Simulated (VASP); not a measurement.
# N (Im-3m) in VASP: further runs

Runs on N. Level: PBE. Tasks: single point, relaxation of cell and atoms.

Everything below comes from runs of VASP 6.6.1. Logs are shortened: lines on timing, memory, paths and dates and some standing lists are left out, and cuts for length are marked.

## (1) The structure

It takes space group Im-3m (No. 229, cubic). The conventional cell has a = 2.437 Å, b = 2.437 Å, c = 2.437 Å, α = 90.00°, β = 90.00°, γ = 90.00°. N (site symmetry m-3m) is surrounded by 8 N at 2.11 Å.

The real solid is made of molecules; this cell is a model form.

## (2) Single point, PBE

The input, INCAR:

```
SYSTEM = N
  PREC = Accurate
  ENCUT = 520
  EDIFF = 1E-7
  ISMEAR = -1
  SIGMA = 0.05
  LREAL = .FALSE.
  LASPH = .TRUE.
  NELM = 100
  ALGO = Fast
  ISIF = 2
  LWAVE = .FALSE.
  LCHARG = .FALSE.
  GGA = PE
  NBANDS = 8
```

The input, KPOINTS:

```
regular mesh
0
G
  16 16 16
  0 0 0
```

The input, POSCAR:

```
N
1.0
   -1.2185361238      1.2185361238      1.2185361238
    1.2185361238     -1.2185361238      1.2185361238
    1.2185361238      1.2185361238     -1.2185361238
N
1
Direct
    0.0000000000      0.0000000000      0.0000000000
```

Potentials or basis: VASP PAW PBE potentials, release 64 (N).

Command:

```sh
cat potpaw_PBE.64/N/POTCAR > POTCAR
mpirun -np 1 vasp_std > vasp.out
```

OUTCAR:

```text
SYSTEM = N
   PREC = Accurate
   ENCUT = 520
   EDIFF = 1E-7
   ISMEAR = -1
   LREAL = .FALSE.
   LASPH = .TRUE.
   NELM = 100
   ISIF = 2
   GGA = PE

 ion  position               nearest neighbor table
   1  0.000  0.000  0.000-

  LATTYP: Found a body centered cubic cell.
 ALAT       =     2.4370722476

  Lattice vectors:

 A1 = (  -1.2185361238,   1.2185361238,   1.2185361238)
 A2 = (   1.2185361238,  -1.2185361238,   1.2185361238)
 A3 = (   1.2185361238,   1.2185361238,  -1.2185361238)

Analysis of symmetry for initial positions (statically):
=====================================================================
 Subroutine PRICEL returns:
 Original cell was already a primitive cell.

 Routine SETGRP: Setting up the symmetry group for a
 body centered cubic supercell.

 Subroutine GETGRP returns: Found 48 space group operations
 (whereof 48 operations were pure point group operations)
 out of a pool of 48 trial point group operations.

The static configuration has the point symmetry O_h .

Analysis of symmetry for dynamics (positions and initial velocities):
=====================================================================
 Subroutine PRICEL returns:
 Original cell was already a primitive cell.

 Routine SETGRP: Setting up the symmetry group for a
 body centered cubic supercell.

 Subroutine GETGRP returns: Found 48 space group operations
 (whereof 48 operations were pure point group operations)
 out of a pool of 48 trial point group operations.

The dynamic configuration has the point symmetry O_h .

 Subroutine INISYM returns: Found 48 space group operations
 (whereof 48 operations are pure point group operations),
 and found     1 'primitive' translations

----------------------------------------------------------------------------------------

                                     Primitive cell

  volume of cell :       7.2373

  direct lattice vectors                    reciprocal lattice vectors
    -1.218536124  1.218536124  1.218536124     0.000000000  0.410328418  0.410328418
     1.218536124 -1.218536124  1.218536124     0.410328418  0.000000000  0.410328418
     1.218536124  1.218536124 -1.218536124     0.410328418  0.410328418  0.000000000

  length of vectors
     2.110566477  2.110566477  2.110566477     0.580292014  0.580292014  0.580292014

  position of ions in fractional coordinates (direct lattice)
     0.000000000  0.000000000  0.000000000

  ion indices of the primitive-cell ions
   primitive index   ion index
                 1           1

----------------------------------------------------------------------------------------

 KPOINTS: regular mesh

Automatic generation of k-mesh.
 Grid dimensions read from file:
 generate k-points for:   16   16   16

 Generating k-lattice:

  Cartesian coordinates                     Fractional coordinates (reciprocal lattice)
     0.000000000  0.025645526  0.025645526     0.062500000  0.000000000  0.000000000
     0.025645526  0.000000000  0.025645526     0.000000000  0.062500000  0.000000000
     0.025645526  0.025645526  0.000000000     0.000000000  0.000000000  0.062500000

  Length of vectors
     0.036268251  0.036268251  0.036268251

  Shift w.r.t. Gamma in fractional coordinates (k-lattice)
     0.000000000  0.000000000  0.000000000

 Subroutine IBZKPT returns following result:
 ===========================================

 Found    145 irreducible k-points:

 Following reciprocal coordinates:
            Coordinates               Weight
  0.000000  0.000000  0.000000      1.000000
  0.062500  0.000000  0.000000     12.000000
  0.125000  0.000000  0.000000     12.000000
  0.187500  0.000000  0.000000     12.000000
  0.250000  0.000000  0.000000     12.000000
  0.312500  0.000000  0.000000     12.000000
[... 16 lines left out ...]
  0.187500  0.187500  0.000000     24.000000
  0.250000  0.187500  0.000000     48.000000
 [... further k-points ...]
   k-points           NKPTS =    145   k-points in BZ     NKDIM =    145   number of bands    NBANDS=      8
   number of dos      NEDOS =    301   number of ions     NIONS =      1
   total plane-waves  NPLWV =   4096
   dimension x,y,z NGX =    16 NGY =   16 NGZ =   16
   dimension x,y,z NGXF=    32 NGYF=   32 NGZF=   32
   ions per type =               1
   NGX,Y,Z   is equivalent  to a cutoff of  12.60, 12.60, 12.60 a.u.
   NGXF,Y,Z  is equivalent  to a cutoff of  25.21, 25.21, 25.21 a.u.
 SYSTEM =  N
   PREC   = accura    normal or accurate (medium, high low for compatibility)
   ISTART =      0    job   : 0-new  1-cont  2-samecut
   ICHARG =      2    charge: 1-file 2-atom 10-const
   ISPIN  =      1    spin polarized calculation?
   LNONCOLLINEAR =      F non collinear calculations
   LSORBIT =      F    spin-orbit coupling
   LASPH  =      T    aspherical Exc in radial PAW
   ENCUT  =  520.0 eV  38.22 Ry    6.18 a.u.   3.92  3.92  3.92*2*pi/ulx,y,z
   NELM   =    100;   NELMIN=  2; NELMDL= -5     # of ELM steps
   EDIFF  = 0.1E-06   stopping-criterion for ELM
   LREAL  =      F    real-space projection
   EDIFFG = 0.1E-05   stopping-criterion for IOM
   NSW    =      0    number of steps for IOM
   IBRION =     -1    ionic relax: 0-MD 1-quasi-New 2-CG
   NFREE  =      0    steps in history (QN), initial steepest desc. (CG)
   ISIF   =      2    stress and relaxation
   ISYM   =      2    0-nonsym 1-usesym 2-fastsym
   POTIM  = 0.5000    time-step for ionic-motion
   TEBEG  =    0.0;   TEEND  =   0.0 temperature during run
   PSTRESS=    0.0 pullay stress
   NELECT =       5.0000    total number of electrons
   NUPDOWN=      -1.0000    fix difference up-down
   EMIN   =  10.00;   EMAX   =-10.00  energy-range for DOS
   EFERMI =   0.00;   METHOD = LEGACY
   ISMEAR =    -1;   SIGMA  =   0.05  broadening in eV -4-tet -1-fermi 0-gaus
   EFERMI_NEDOS =   21; number of points for ismear=-14 and -15
   IALGO  =     68    algorithm
   IMIX   =      4    mixing-type and parameters
     AMIX     =   0.40;   BMIX     =  1.00
     AMIX_MAG =   1.60;   BMIX_MAG =  1.00
  volume/ion in A,a.u.               =       7.24        48.84
  Fermi-wavevector in a.u.,A,eV,Ry     =   1.447237  2.734882 28.497347  2.094496
  Thomas-Fermi vector in A             =   2.565215
   LORBIT       =      0    0 simple, 1 ext, 2 COOP (PROOUT), +10 PAW based schemes
   GGA     = PE    functional components
   LHFCALC =     F    Hartree Fock is set to
   AEXX    =    0.0000 exact exchange contribution
   IVDW    =     0    specifies the selected vdW correction
   LEPSILON=     F    determine dielectric tensor
   LRPA    =     F    only Hartree local field effects (RPA)
 non-spin polarized calculation
 RMM-DIIS sequential band-by-band and
  energy-cutoff  :      520.00
  volume of cell :        7.24
 maximum number of plane-waves:       208
   NGX =  7   NGY =  7   NGZ =  7

 number of electron       5.0000001 magnetization

 Free energy of the ion-electron system (eV)
  ---------------------------------------------------
  ext. energy  EPLUGINS =         0.00000000
  ---------------------------------------------------
  free energy    TOTEN  =        -4.06761532 eV

  energy without entropy =       -4.06343406  energy(sigma->0) =       -4.06552469

 E-fermi :   5.7533     XC(G=0): -12.8364

 val. band max:        5.7129691972   @ k =  -0.4375   0.4375   0.1875
 cond. band min:       5.7665064820   @ k =  -0.3125   0.3125   0.2500
 fundamental gap:      0.0535372848
 Fermi energy:         5.7532565084

 k-point     1 :       0.0000    0.0000    0.0000
  band No.  band energies     occupation
      1     -14.6469      2.00000
      2      10.2135      0.00000
      3      10.2135      0.00000
      4      10.2135      0.00000
      5      30.7481      0.00000
      6      39.9168      0.00000
      7      39.9168      0.00000
      8      39.9168      0.00000

 k-point     2 :       0.0625    0.0000    0.0000
  band No.  band energies     occupation
      1     -14.4906      2.00000
      2       9.8529      0.00000
      3      10.0711      0.00000
      4      10.1892      0.00000
      5      30.8888      0.00000
      6      38.6773      0.00000
      7      38.8454      0.00000
      8      40.3842      0.00000

 k-point     3 :       0.1250    0.0000    0.0000
  band No.  band energies     occupation
      1     -14.0242      2.00000
      2       8.8148      0.00000
      3       9.6805      0.00000
      4      10.1192      0.00000
      5      31.1914      0.00000
      6      35.7583      0.00000
      7      36.8740      0.00000
      8      41.8399      0.00000

 k-point     4 :       0.1875    0.0000    0.0000
  band No.  band energies     occupation
      1     -13.2549      2.00000
      2       7.2148      0.00000
      3       9.1317      0.00000
      4      10.0117      0.00000
      5      30.9646      0.00000
      6      33.7016      0.00000
      7      34.9468      0.00000
      8      41.1825      0.00000

 k-point     5 :       0.2500    0.0000    0.0000
  band No.  band energies     occupation
      1     -12.1970      2.00000
      2       5.2090      1.99996
      3       8.5311      0.00000
      4       9.8809      0.00000
      5      29.3757      0.00000
      6      33.2945      0.00000
      7      33.6611      0.00000
      8      40.9603      0.00000

 k-point     6 :       0.3125    0.0000    0.0000
  band No.  band energies     occupation
      1     -10.8791      2.00000
      2       2.9722      2.00000
      3       7.9731      0.00000
      4       9.7462      0.00000
      5      27.7431      0.00000
      6      31.9830      0.00000
      7      34.2474      0.00000
      8      41.1920      0.00000

 k-point     7 :       0.3750    0.0000    0.0000
  band No.  band energies     occupation
      1      -9.3639      2.00000
      2       0.6993      2.00000
      3       7.5283      0.00000
      4       9.6293      0.00000
      5      26.5589      0.00000
      6      31.0367      0.00000
      7      34.8363      0.00000
      8      41.7526      0.00000

 k-point     8 :       0.4375    0.0000    0.0000
  band No.  band energies     occupation
      1      -7.8402      2.00000
      2      -1.3205      2.00000
      3       7.2440      0.00000
      4       9.5501      0.00000
      5      25.8587      0.00000
      6      30.4659      0.00000
      7      35.2531      0.00000
      8      42.3873      0.00000

 k-point     9 :       0.5000    0.0000    0.0000
  band No.  band energies     occupation
      1      -7.0222      2.00000
      2      -2.3108      2.00000
      3       7.1463      0.00000
      4       9.5220      0.00000
      5      25.6280      0.00000
      6      30.2753      0.00000
      7      35.4029      0.00000
      8      42.6848      0.00000

 k-point    10 :       0.0625    0.0625    0.0000
  band No.  band energies     occupation
      1     -14.1792      2.00000
      2       9.1584      0.00000
      3       9.8843      0.00000
      4      10.0557      0.00000
      5      31.1287      0.00000
      6      36.6933      0.00000
      7      37.2193      0.00000
      8      41.3750      0.00000
[... 78 lines left out ...]
 k-point    18 :       0.1875    0.1250   -0.0000
  band No.  band energies     occupation
      1     -11.7510      2.00000
      2       4.9750      2.00000
      3       7.9156      0.00000
      4       9.4128      0.00000
      5      30.1192      0.00000
      6      31.6189      0.00000
      7      33.6476      0.00000
      8      41.1929      0.00000

 k-point    19 :       0.2500    0.1250    0.0000
  band No.  band energies     occupation
      1     -10.4495      2.00000
      2       3.0332      2.00000
      3       7.1054      0.00000
      4       9.2160      0.00000
      5      28.6079      0.00000
      6      31.2658      0.00000
      7      33.7951      0.00000
      8      41.6507      0.00000

 k-point    20 :       0.3125    0.1250    0.0000
  band No.  band energies     occupation
      1      -8.9618      2.00000
      2       0.9566      2.00000
      3       6.4862      0.00000
      4       9.0542      0.00000
      5      27.5458      0.00000
      6      30.8990      0.00000
      7      34.1441      0.00000
      8      42.2270      0.00000

 k-point    21 :       0.3750    0.1250    0.0000
  band No.  band energies     occupation
      1      -7.4838      2.00000
      2      -0.9324      2.00000
      3       6.1052      0.00175
      4       8.9466      0.00000
      5      26.9231      0.00000
      6      30.6521      0.00000
      7      34.4485      0.00000
      8      42.7430      0.00000

 k-point    22 :       0.4375    0.1250    0.0000
  band No.  band energies     occupation
      1      -6.7081      2.00000
      2      -1.8548      2.00000
      3       5.9770      0.02253
      4       8.9088      0.00000
      5      26.7183      0.00000
      6      30.5664      0.00000
      7      34.5683      0.00000
      8      42.9591      0.00000

 k-point    23 :       0.1875    0.1875    0.0000
  band No.  band energies     occupation
      1     -10.5900      2.00000
      2       3.6198      2.00000
      3       6.7539      0.00000
      4       9.1130      0.00000
      5      29.8402      0.00000
      6      30.3434      0.00000
      7      33.7151      0.00000
      8      41.7291      0.00000

 k-point    24 :       0.2500    0.1875    0.0000
  band No.  band energies     occupation
      1      -9.2133      2.00000
      2       2.0305      2.00000
      3       5.6556      1.75146
      4       8.8850      0.00000
      5      28.9202      0.00000
      6      30.2633      0.00000
      7      33.7612      0.00000
      8      42.4841      0.00000

 [... further k-points ...]
[... 5 lines left out ...]
  --------------------------------------------------------------------------------------
  -------------------------------------------------------------------------------------
  Total       -0.0126319     -0.0126319     -0.0126319     -0.0000000      0.0000000      0.0000000
  in kB       -2.7964295     -2.7964295     -2.7964295     -0.0000000      0.0000000      0.0000000
  external PRESSURE =      -2.7964295 kB  Pullay stress =       0.0000000 kB

 VOLUME and BASIS-vectors are now :
 -----------------------------------------------------------------------------
  energy-cutoff  :      520.00
  volume of cell :        7.24
      direct lattice vectors                 reciprocal lattice vectors
    -1.218536124  1.218536124  1.218536124     0.000000000  0.410328418  0.410328418
     1.218536124 -1.218536124  1.218536124     0.410328418  0.000000000  0.410328418
     1.218536124  1.218536124 -1.218536124     0.410328418  0.410328418  0.000000000

 POSITION                                       TOTAL-FORCE (eV/Angst)
 -----------------------------------------------------------------------------------
      0.00000      0.00000      0.00000         0.000000      0.000000     -0.000000
 -----------------------------------------------------------------------------------
    total drift:                                0.000000      0.000000      0.000000

  FREE ENERGIE OF THE ION-ELECTRON SYSTEM (eV)
  ---------------------------------------------------
  free  energy   TOTEN  =        -4.0676153216 eV

  energy  without entropy=       -4.0634340579  energy(sigma->0) =       -4.06552469
```

It took 4.2 s on 1 thread of Intel Xeon 6975P-C (Granite Rapids), shared host; peak memory 0.1 GiB.

What came out:

| Property | Result |
| --- | --- |
| Free energy | -4.0676 eV |
| Pressure | -0.3 GPa |
| Band gap on the k mesh | none (metal or under the smearing width) |

(Continued in part 2 of 2.)
